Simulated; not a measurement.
**Zone-centre phonons of Sn₃O: input and output**

These are results of DFT PBE, scalar-relativistic, plane waves, PAW, not measurements.

Launched with:
```bash
dft run input.yaml --threads 2 --pin off --max-ram 7168MiB --backend cpu --events-out ev --progress --plain --runs-dir out
```

Input (bare energies are in eV):
```yaml
crystal:
  lattice:
    - [2.8975769433, 1.6729168282, 6.2895090351]
    - [-2.8975769433, 1.6729168282, 6.2895090351]
    - [0.0, -3.3458336564, 6.2895090351]
  atoms:
    - { symbol: Sn, position: [0.0814622179, 0.4185377821, 0.75] }
    - { symbol: Sn, position: [0.75, 0.0814622179, 0.4185377821] }
    - { symbol: Sn, position: [0.4185377821, 0.75, 0.0814622179] }
    - { symbol: Sn, position: [0.9185377821, 0.5814622179, 0.25] }
    - { symbol: Sn, position: [0.25, 0.9185377821, 0.5814622179] }
    - { symbol: Sn, position: [0.5814622179, 0.25, 0.9185377821] }
    - { symbol: O, position: [0.5, 0.5, 0.5] }
    - { symbol: O, position: [0.0, 0.0, 0.0] }
basis:
  ecutwfc: 420
kpoints:
  mp_grid: { grid: [6, 6, 6] }
hamiltonian:
  xc: pbe
scf:
  occupations: { method: fermi_dirac, width: 0.15 }
output:
  eigenvalues: true
phonons:
  method: dfpt
  eigenvectors: true
```

The end of the output:
```
--- Phonons (Γ-DFPT): 5 representative perturbations + reference, on 112 of 216 k-points (Σ response iterations 18) ---
  k mesh reduced under 1 symmetry operation, with k and −k counted as one. Each operation leaves every solved perturbation unchanged. A smaller set is not used because it would not reduce the number of displacements ...
  ASR residual: 2.089e-4 → 0.000e0 eV/Å²; symmetrization residual: 9.933e-6 eV/Å²
  ASR residual per site (eV/Å²): 3.40e-5 3.40e-5 3.40e-5 3.40e-5 3.40e-5 3.40e-5 2.09e-4 2.09e-4
  Γ frequencies (cm⁻¹): -193.72 -193.72 -151.51 -26.26 -26.26 0.00 0.00 0.00 19.49 19.49 36.42 36.42 66.40 66.40 71.59 77.03 77.03 78.66 96.37 98.80 112.99 112.99 141.01 178.71
  non-analytic LO–TO correction: not included (Born effective charges unavailable; polar crystals: no LO–TO splitting at Γ)
```

The run took 6 min on 2 threads of Intel(R) Xeon(R) Platinum 8488C (Sapphire Rapids), on a shared host, peak memory 3.9 GiB.

Its imaginary modes show that this cell, built by swapping an element in a database structure, isn't a minimum of the energy. In a metal, frequencies and elastic constants depend on the k mesh and the smearing, soft modes and shear constants most. Spin–orbit coupling is left out, which matters for heavy elements. A semilocal functional can close a gap that the real compound has.

Negative frequencies stand for imaginary ones: the cell is unstable against these modes.